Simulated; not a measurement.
This guess for ScAl3N3 is about to be relaxed.

Space group P1 (No. 1). a = 4.554 Å, b = 4.571 Å, c = 5.128 Å, α = 108.89°, β = 108.25°, γ = 94.97°
```tsv
atom	site	symmetry	x	y	z
Sc	1a	1	0.0011	0.0026	0.4997
Al	1a	1	0.5848	0.6009	0.3632
Al	1a	1	0.4044	0.4108	0.6339
Al	1a	1	0.7122	0.1592	0.1587
N	1a	1	0.8395	0.2928	0.8448
N	1a	1	0.1508	0.7083	0.1473
N	1a	1	0.2928	0.8398	0.8524
```

Computed with DFT PBE, scalar-relativistic, plane waves, PAW. Cutoff 420 eV, Gaussian smearing, Γ-centred meshes. Cell and atoms relax first on a coarse mesh, the cell is then made exact in the group found at 0.06 to 0.08 Å, and last on a converged mesh; the steps can't lower the symmetry of their start. No spin polarisation.

A guess keeps its type if space group and coordination stay and the shape of the cell changes little (axis ratios within about 15 %, angles within 6°); the volume may change.

Question: Does this structure survive the relaxation?

Answer: It doesn't keep its type. The symmetry stays P1 (No. 1). The volume per atom shrinks by 2.9 %, from 13.4 to 13.0 Å³. The shortest distance goes from 2.05 Å (N–N) to 1.89 Å (Al–N). Counting neighbours within 15 % of an atom's shortest distance, the start has Al 4, N 4, Sc 6 and the end Al 3, N 4, Sc 3. In detail, at the end around Sc lie 3 N at 2.07–2.12 Å and 11 Al at 3.09–3.29 Å; Al on its first site has 3 N at 1.92 Å, 7 Al at 2.96–3.30 Å and 4 Sc at 3.09–3.29 Å; N on its first site is surrounded by 3 Al at 1.91–1.92 Å and 1 Sc at 2.12 Å; 4 more sites not described.

```xyz
7
Lattice="4.4385 0.0000 0.0000 0.1423 4.6657 0.0000 2.1650 2.2076 4.4000" Properties=species:S:1:pos:R:3 pbc="T T T"
Sc    1.9900    3.2182    2.5994
Al    1.9551    0.9181    0.5348
Al    4.1407    5.5154    2.6744
Al    4.1953    3.3762    0.4322
N     5.0962    2.0097    3.7225
N     5.2574    4.5336    1.5154
N     3.1289    4.4180    3.9212
```

The last run used an 8×8×8 mesh for its 7-atom cell and Gaussian smearing of 0.10 eV. A later test with randomly moved atoms came back to the same energy, though modes that don't fit the test's cell weren't probed.

Timing: 5 of the runs behind this (inputs of 7 atoms; 1 unconverged or failed) lasted 41 s to 5.5 min of wall time each (median 73 s), on one thread of Arm Neoverse V1. For example: PBE single point (2 runs), 41 to 44 s each; PBE cell relaxation (2 runs), 73 s to 5.5 min each. Launch command: `dft run input.yaml --threads 1 --pin off --max-ram 2560MiB --backend cpu --events-out ev --progress --plain --runs-dir out`. This isn't a like-for-like benchmark. The hosts were shared, and the program was a development build.
